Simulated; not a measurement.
# Guessed and relaxed cells of TiTe2

A trial structure of TiTe2 was built thus: Ti between sheets of the Te type, stage 1 (P2, No. 3) (sites filled 2 of 4). A sheet's type names the database crystal that the layer was cut from. Its size is a rough estimate.

start.cif

```cif
data_structure
_symmetry_space_group_name_H-M 'P2'
_symmetry_Int_Tables_number 3
_cell_length_a 5.9571
_cell_length_b 3.1358
_cell_length_c 6.2717
_cell_angle_alpha 90.000
_cell_angle_beta 105.260
_cell_angle_gamma 90.000
_cell_volume 113.03
loop_
_atom_site_label
_atom_site_type_symbol
_atom_site_symmetry_multiplicity
_atom_site_Wyckoff_symbol
_atom_site_fract_x
_atom_site_fract_y
_atom_site_fract_z
_atom_site_occupancy
Ti1 Ti 1 d 0.50000 0.25000 0.50000 1
Te1 Te 2 e 0.00000 0.00000 0.75000 1
```

Theory: DFT PBE, scalar-relativistic, plane waves, PAW. Cutoff 420 eV, Gaussian smearing, Γ-centred meshes. Cell and atoms relax first on a coarse mesh and then on a finer one. In between, the cell is made exact in the group found at 0.06 Å. In metals the finer mesh still leaves noise of several meV/atom or more. The steps can't lower the symmetry of their start. No spin polarisation in the relaxation; trial moments died out in a coarse test.

end.cif

```cif
data_structure
_symmetry_space_group_name_H-M 'P2/m'
_symmetry_Int_Tables_number 10
_cell_length_a 3.1511
_cell_length_b 3.5862
_cell_length_c 8.0679
_cell_angle_alpha 90.000
_cell_angle_beta 98.611
_cell_angle_gamma 90.000
_cell_volume 90.14
loop_
_atom_site_label
_atom_site_type_symbol
_atom_site_symmetry_multiplicity
_atom_site_Wyckoff_symbol
_atom_site_fract_x
_atom_site_fract_y
_atom_site_fract_z
_atom_site_occupancy
Ti1 Ti 1 f 0.00000 0.50000 0.50000 1
Te1 Te 2 m 0.68854 0.00000 0.72440 1
```

The symmetry goes from P2 (No. 3) to P2/m (No. 10). The volume per atom shrinks by 20.2 %, from 37.7 to 30.0 Å³. The shortest distance goes from 3.08 Å (Ti–Te) to 2.83 Å (Ti–Te). The energy falls by about 1.1 eV/atom (the start's value is from the coarse mesh). The end is written in a standard setting, so origin, axes and order of atoms can differ from the start's.

For TiTe2, the volume per atom is 30.0 Å³. The density is 5.6 g/cm³. The energy over the elements is −0.44 eV/atom and the gap on the 14×14×6 mesh of the 3-atom cell is 0 eV (a metal).

Energies over the elements count from the elements' standard structures at the same level, with no fitted energy shifts. A negative formation energy is needed for stability but isn't enough: competing phases decide.

The last run used Gaussian smearing of 0.10 eV. Weakly bound directions are ill-defined at this level, which has no dispersion term. These runs have no spin–orbit coupling, which can matter for Te. The reference form of Te is held partly by dispersion forces, which this level lacks. A structure relaxed within its symmetry needn't be a true minimum. In all, the 4 runs took 13 min on 1 thread of Arm Neoverse V2 (shared host).
